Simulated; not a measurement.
A crystal relaxed with r2SCAN in a PAW code has space group P-4m2 (No. 115) and a = 3.368 Å, c = 5.679 Å.

| atom | site | x | y | z |
| --- | --- | --- | --- | --- |
| Sn | 1c | 0.5000 | 0.5000 | 0.5000 |
| Ge | 1a | 0.0000 | 0.0000 | 0.0000 |
| Xx | 2g | 0.5000 | 0.0000 | 0.6727 |
| Xx | 2g | 0.0000 | 0.5000 | 0.8595 |

The r2SCAN gap is indirect, 1.56 eV (M to Γ), below the direct gap of 1.69 eV at Γ. With HSE06 the valence top lies at M and the conduction bottom at Γ, 2.61 eV higher; the smallest vertical gap, at Γ, is 2.75 eV. Meshes: r2SCAN 8×8×4, HSE06 4×4×4. r2SCAN's ε∞ is 4.8 along x and y, 4.7 along z.

Q: Which element is Xx?
A. Se
B. S
C. Te
D. O

A: D. Xx is O: a 6-atom cell of SnGeO4 built on tetragonal HfO2 (relaxed group P-4m2) (it has left that coordination). Around Sn lie 4 O at 1.95 Å; around Ge lie 4 O at 1.86 Å; around O lie 2 Sn at 1.95 Å; around O lie 2 Ge at 1.86 Å.

Note: simulated data, non-magnetic, for a generated structure that need not be the stable one.

Spin-orbit coupling is left out, which matters wherever the heavy atoms make up the band edges.

The meshes of the hybrids are coarse, so their gaps aren't converged to the digits shown.

Cost: 7 timed runs behind this (inputs of 6 atoms) needed 4.8 to 82 s of wall time each (median 44 s), on 4 threads of Arm Neoverse V2. Among them: r2SCAN single point, 8 s; r2SCAN relaxation, 22 s; HSE06 single point, 45 s. The times give a sense of scale, and aren't a controlled comparison. The hosts were shared, and the program was a development build.
